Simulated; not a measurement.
# Levels of theory for LiCl (honeycomb monolayer)

All numbers come from a plane-wave code. All values are calculated for a non-magnetic cell, which may be hypothetical.

Structure: LiCl as a honeycomb monolayer, at its r2SCAN minimum. The sheet's in-plane cell has a = 3.947 Å, b = 3.947 Å (γ = 120.0°), and its outermost atoms lie 0.00 Å apart along the normal. Li has 3 Cl at 2.28 Å; Cl has 3 Li at 2.28 Å.

```
Li Cl
1.0
     3.94739    0.00000    0.00000
    -1.97370    3.41854    0.00000
     0.00000    0.00000   24.60000
Li Cl
1 1
Direct
  0.33333 0.66667 0.33333
  0.66667 0.33333 0.33333
```
Periodic in the plane only; c spans the vacuum.

On this one geometry the levels give:

| level | k mesh | gap (eV) | kind | edges | least direct gap (eV) |
| --- | --- | --- | --- | --- | --- |
| LDA | 12×12×1 | 5.89 | indirect | K → Γ | 6.07 |
| PBE | 12×12×1 | 5.96 | indirect | K → Γ | 6.14 |
| r2SCAN | 12×12×1 | 6.80 | indirect | K → Γ | 6.97 |
| r2SCANh | 6×6×1 | 7.44 | indirect | K → Γ | 7.60 |
| HSE06 | 6×6×1 | 7.19 | indirect | K → Γ | 7.35 |
| PBE0 | 6×6×1 | 7.90 | indirect | K → Γ | 8.05 |

PBE: smearing of 0.02 eV; the others have fixed occupations.
Wave cutoffs: 420 eV, 500 eV (r2SCAN, r2SCANh). Set aside, since their points miss a band edge that the other levels read or their mesh is too coarse: LC-ωPBE.

The HSE06 gap is indirect, 7.19 eV (K to Γ), below the direct gap of 7.35 eV at Γ.

r2SCAN covers 68 % of the step from PBE to HSE06. All these functionals give a gap of the same kind, indirect.

The meshes of the hybrids are coarse, so their gaps aren't converged to the digits shown.

Timing: 8 timed runs behind this (inputs of 2 atoms) took 3.4 to 31 s of wall time each (median 13 s), on 2 threads of AMD EPYC 7R13 (Zen 3), plus one NVIDIA H100 GPU for 5 of the runs. Among them: LDA single point, 3.4 s on 2 threads; r2SCAN single point, 7.7 s on 2 threads; r2SCANh single point, 21 s on one NVIDIA H100 GPU, with 2 threads; HSE06 single point, 31 s on one NVIDIA H100 GPU, with 2 threads. Each time covers all that its run computed. The hosts were shared, and the program was a development build.
